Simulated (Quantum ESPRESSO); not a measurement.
The system is TiS.

```
Ti S
1.0
     4.04532    0.00000    0.00000
    -2.02266    3.50335    0.00000
     0.00000    0.00000    5.63819
Ti S
2 2
Direct
  0.00000 0.00000 0.00000
  0.00000 0.00000 0.50000
  0.33333 0.66667 0.25000
  0.66667 0.33333 0.75000
```

The cell comes from a database or a generator and needn't be the stable form of this composition.

Base run:

- Program: Quantum ESPRESSO 7.5
- Functional: LDA
- Potentials or basis: GBRV 1.5 LDA
- Cutoff: 612 eV
- Density cutoff: 4898 eV
- k mesh: 5 × 5 × 4
- Occupations: gaussian, width 0.05 eV
- Spin: collinear spin, antiferromagnetic start
- Starting moments: [2.0, -2.0, 0.0, 0.0] μB
- Hubbard terms: Ti d U = 1 eV

Its results: band gap on the k mesh none (metal or under the smearing width); pressure -18.8 GPa; net moment 0.00 μB per cell; site moments Ti +0.95, -0.95; S +0.00 μB.

Task: The run is repeated on the same cell with these changes: hubbard terms from Ti d U = 1 eV to Ti d U = 2 eV. What comes out?

Result: Band gap on the k mesh none (metal or under the smearing width); pressure -16.2 GPa; net moment 0.00 μB per cell; site moments Ti +1.19, -1.19; S +0.00 μB.

Of two timed runs behind this (LDA+U single point; inputs of 4 atoms), the shorter took 47 s of wall time and the longer 50 s, on 2 MPI ranks of Arm Neoverse V2. Launch command: `OMP_NUM_THREADS=1 mpirun -n 2 pw.x -nk 2 -in pw.in > pw.out`. The hosts were shared with other jobs.
